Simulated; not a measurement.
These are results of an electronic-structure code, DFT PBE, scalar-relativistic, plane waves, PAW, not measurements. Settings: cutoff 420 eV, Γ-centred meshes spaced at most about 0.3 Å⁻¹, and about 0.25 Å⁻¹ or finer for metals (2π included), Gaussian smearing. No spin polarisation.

These are static total energies at zero pressure.

Question: Which of these relaxed structures of Ga2GeSe3 is the lowest in energy?
A.

```cif
data_structure
_symmetry_space_group_name_H-M 'P-4m2'
_symmetry_Int_Tables_number 115
_cell_length_a 3.8272
_cell_length_b 3.8272
_cell_length_c 10.3947
_cell_angle_alpha 90.000
_cell_angle_beta 90.000
_cell_angle_gamma 90.000
_cell_volume 152.25
loop_
_atom_site_label
_atom_site_type_symbol
_atom_site_symmetry_multiplicity
_atom_site_Wyckoff_symbol
_atom_site_fract_x
_atom_site_fract_y
_atom_site_fract_z
_atom_site_occupancy
Ga1 Ga 2 g 0.50000 0.00000 0.39021 1
Ge1 Ge 1 a 0.00000 0.00000 0.00000 1
Se1 Se 2 g 0.50000 0.00000 0.64580 1
Se2 Se 1 b 0.50000 0.50000 0.00000 1
```

B.

```cif
data_structure
_symmetry_space_group_name_H-M 'P4mm'
_symmetry_Int_Tables_number 99
_cell_length_a 4.9908
_cell_length_b 4.9908
_cell_length_c 7.3162
_cell_angle_alpha 90.000
_cell_angle_beta 90.000
_cell_angle_gamma 90.000
_cell_volume 182.24
loop_
_atom_site_label
_atom_site_type_symbol
_atom_site_symmetry_multiplicity
_atom_site_Wyckoff_symbol
_atom_site_fract_x
_atom_site_fract_y
_atom_site_fract_z
_atom_site_occupancy
Ga1 Ga 2 c 0.50000 0.00000 0.96498 1
Ge1 Ge 1 b 0.50000 0.50000 0.74204 1
Se1 Se 2 c 0.50000 0.00000 0.62347 1
Se2 Se 1 a 0.00000 0.00000 0.08162 1
```

C.

```cif
data_structure
_symmetry_space_group_name_H-M 'I4mm'
_symmetry_Int_Tables_number 107
_cell_length_a 5.5282
_cell_length_b 5.5282
_cell_length_c 10.2725
_cell_angle_alpha 90.000
_cell_angle_beta 90.000
_cell_angle_gamma 90.000
_cell_volume 313.94
loop_
_atom_site_label
_atom_site_type_symbol
_atom_site_symmetry_multiplicity
_atom_site_Wyckoff_symbol
_atom_site_fract_x
_atom_site_fract_y
_atom_site_fract_z
_atom_site_occupancy
Ga1 Ga 4 b 0.00000 0.50000 0.49160 1
Ge1 Ge 2 a 0.00000 0.00000 0.48102 1
Se1 Se 2 a 0.00000 0.00000 0.23186 1
Se2 Se 4 b 0.50000 0.00000 0.24085 1
```

Answer: A. The next of these, B, lies 209 meV/atom higher. Forms: A P-4m2; B P4mm; C I4mm. Counting Se atoms around Ga and Ge (those within 1.25 times the shortest such distance or 1.15 times the sum of covalent radii, 1.27 where that leaves under three): A has Ga 5, Ge 4; B has Ga 3, Ge 4; C has Ga 2, Ge 1. All come from invented guesses.

No dispersion correction is applied, so the spacing and binding between layers, chains or molecules are poorly described (P-4m2, P4mm), and this can change margins and order among such cells. Cells relaxed within their symmetry can be saddle points. Some candidate types were left out of the draw beforehand, so a known form may be missing.
